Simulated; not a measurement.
Single sheet of MgF$_{2}$ (a trial structure of the 1T type):

```
CELL_PARAMETERS angstrom
3.09454 0.00000 0.00000
-1.54727 2.67995 0.00000
0.00000 0.00000 32.00000
ATOMIC_POSITIONS crystal
Mg 0.00000 0.00000 0.50000
F 0.33333 0.66667 0.52958
F 0.66667 0.33333 0.47042
```

All numbers below come from an electronic-structure code, DFT PBE+D3(BJ), scalar-relativistic, plane waves, PAW. Settings: cutoff 420 eV, Γ-centred mesh 9×9×1 on the computed 6-atom cell, Gaussian smearing of 0.02 eV; no spin polarisation. The sheet is isolated along c (Coulomb cut-off).

Two copies are stacked at this cell; shifts count in fractions of a and b, turns are about the origin, and heights relax. Binding counts from two free sheets, negative where bound; one atom of each layer keeps its place in the plane.

**Question.** Order the stackings from most to least strongly bound.
A. Upper layer turned by 180 degrees and shifted by (0.333, 0.667)
B. Upper layer turned by 180 degrees and shifted by (0, 0)
C. Upper layer shifted by (0.667, 0.333)
D. Upper layer shifted by (0, 0)
E. Upper layer shifted by (0.333, 0.667)
F. Upper layer turned by 180 degrees and shifted by (0.667, 0.333)
G. Upper layer shifted by (0.5, 0)
H. Upper layer turned by 180 degrees and shifted by (0.5, 0)

**Answer.** E (-16.9 meV/Å²), A (-15.0 meV/Å²), F (-15.0 meV/Å²), H (-13.6 meV/Å²), D (-13.1 meV/Å²), G (-11.4 meV/Å²), C (-9.2 meV/Å²), B (-9.1 meV/Å²).

Wall time of the runs, where recorded: PBE+D3(BJ) cell relaxation (3 atoms), 9.6 s; PBE+D3(BJ) relaxation (8 runs, 6 atoms), 55 s to 2.8 min each. They ran on one thread (processor not recorded). This isn't a like-for-like benchmark. The program was a development build.
